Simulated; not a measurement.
The calculation used DFT PBE, scalar-relativistic, plane waves, PAW. Settings: cutoff 420 eV, Γ-centred meshes spaced at most about 0.3 Å⁻¹, and about 0.25 Å⁻¹ or finer for metals (2π included), Gaussian smearing. No spin polarisation.

These are static total energies at zero pressure.

Task: Which of these relaxed structures of NaAl₅O₂ is the lowest in energy?
A.

```
Na Al O
1.0
     1.45353    0.83920   14.48399
    -1.45353    0.83920   14.48399
     0.00000   -1.67840   14.48399
Na Al O
1 5 2
Direct
  0.00000 0.00000 0.00000
  0.27093 0.27093 0.27093
  0.72907 0.72907 0.72907
  0.88654 0.88654 0.88654
  0.11346 0.11346 0.11346
  0.50000 0.50000 0.50000
  0.62809 0.62809 0.62809
  0.37191 0.37191 0.37191
```

B.

```
Na Al O
1.0
     2.90065    0.00000    0.00000
    -1.45032    2.51204    0.00000
     0.00000    0.00000   14.63177
Na Al O
1 5 2
Direct
  0.00000 0.00000 0.00000
  0.66667 0.33333 0.18702
  0.33333 0.66667 0.81298
  0.33333 0.66667 0.34402
  0.00000 0.00000 0.50000
  0.66667 0.33333 0.65598
  0.33333 0.66667 0.11466
  0.66667 0.33333 0.88534
```

Result: A. The other, B, lies 60 meV/atom higher. Forms: A R-3m; B P-3m1. Counting Al or Na atoms around O (for each partner element, those within 1.25 times its shortest distance or 1.15 times the sum of covalent radii, where it is the nearest in units of that sum or under 1.3): A has O 6; B has O 6. Both come from invented guesses. The lowest form computed isn't among them: it has space group P-3m1 (No. 164), 13.2 Å³/atom and lies 41 meV/atom below the best shown.

Cells relaxed within their symmetry can be saddle points. Some types were kept out of the candidates beforehand, so the set may lack a known form.
